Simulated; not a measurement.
Suppose Zr2F takes space group R-3m (No. 166), with Zr on 6c; F on 3a. Recipe of this trial structure of Zr2F: species swapped into a database cell of NbS2, with F on the Nb sites and Zr on the S sites.

The calculation used DFT PBE, scalar-relativistic, plane waves, PAW. Cutoff 420 eV, Γ-centred mesh, Gaussian smearing, no spin polarisation.

The zero of energy is the elements' standard structures at the same level (F₂ as a molecule); no fitted shifts are applied.

Problem. Which cell and coordinates does it relax to?

Solution.

Space group R-3m:H (No. 166). a = 3.223 Å, b = 3.223 Å, c = 17.623 Å, α = 90.00°, β = 90.00°, γ = 120.00°
| atom | site | symmetry | x | y | z |
| --- | --- | --- | --- | --- | --- |
| Zr | 6c | 3m | 0.3333 | 0.6667 | 0.9030 |
| F | 3a | -3m | 0.0000 | 0.0000 | 0.0000 |

It has the anti-cadmium chloride type. Zr has 3 F at 2.53 Å and 9 Zr at 3.08–3.22 Å; around F lie 6 Zr at 2.53 Å. Another local minimum with the same sites may exist.

Problem. And its energy and gap?

Solution. The energy over the elements is −1.15 eV/atom and the gap on the 12×12×12 mesh of the 3-atom cell is 0 eV (a metal).

The last run used Gaussian smearing of 0.10 eV. An odd number of electrons in the primitive cell allows no gap without spin; a larger cell or a magnetic state could open one. A structure relaxed within its symmetry needn't be a true minimum. Another cell of the same search, in I4/mmm, lies 151 meV/atom lower, so this cell isn't the stable form at this level.

Wall time of the runs with 3 atoms in the input, where recorded: PBE single point, 21 s; PBE cell relaxation (3 runs), 68 s to 4.9 min each. They ran on one thread of Intel Xeon at 2.5 GHz (Skylake/Cascade Lake). Launch command: `dft run input.yaml --threads 1 --pin off --max-ram 2560MiB --backend cpu --events-out ev --progress --plain --runs-dir out`. This isn't a like-for-like benchmark. The hosts were shared, so the times are rough. The program was a development build.
